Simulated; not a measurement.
**Calculated ¹¹³In NMR of the central transition for InP under strain**

Cell: an entry of the Crystallography Open Database (COD), relaxed with PBE at fixed cell and then changed (z compressed by 2 %, ions relaxed).

```xyz
2
Lattice="0.0000 2.9343 2.8757 2.9343 0.0000 2.8757 2.9343 2.9343 0.0000" Properties=species:S:1:pos:R:3 pbc="T T T"
In    0.0000    0.0000    0.0000
P     1.4672    1.4672    1.4378
```

Atom numbers follow the list; atoms alike are taken as one site, whose name carries the number of the first.

Computed with an electronic-structure code: DFT, PBE, plane waves and PAW, scalar-relativistic, 420 eV cutoff, Γ-centred 13×13×13 k-points, Fermi–Dirac smearing 0.02 eV.

¹¹³In has I = 9/2 and Q = 761.0 mb (Pyykkö 2018); at 23.5 T its Larmor frequency is ν₀ = 220.1 MHz (from the bare nuclear moment; shielding lowers the observed one by a per cent or two). Only the quadrupole interaction is simulated: positions count from each site's isotropic chemical shift, and J coupling is left out, as are shift anisotropy and dipolar coupling, which fast spinning averages.

Question: Give C_Q, η, the quadrupolar product P_Q = |C_Q|(1 + η²/3)^½, the second-order isotropic shift and the breadth of the pattern (fast magic-angle spinning) for each In site.

Answer: 

```
site    first shell  C_Q (MHz)     η  P_Q (MHz)  δ_QIS (ppm)  breadth (kHz)
  In  4 P at 2.52 Å       14.9  0.00       14.9        -6.34           2.99
```

δ_QIS = −(ν_Q²/30ν₀²)[I(I+1) − 3/4](1 + η²/3) × 10⁶ ppm with ν_Q = 3|C_Q|/[2I(2I−1)]; it falls as 1/B₀² in ppm, and the breadth as 1/B₀ in kHz.

An axis of threefold or higher order runs through In, so V_zz lies along it and η is zero.

Without spin–orbit coupling (the program notes it for In) the gradients can shift by some per cent, and by up to a factor of two, as the program warns.

Run time: the run behind this (2 atoms in its input) took 17 s on one thread of Intel Xeon Platinum 8488C (Sapphire Rapids), with a peak memory of 0.56 GiB. Command: `dft run input.yaml --threads 1 --pin off --max-ram 3072MiB --backend cpu --events-out ev --progress --plain --runs-dir out`. The host was shared, and the program was a development build.
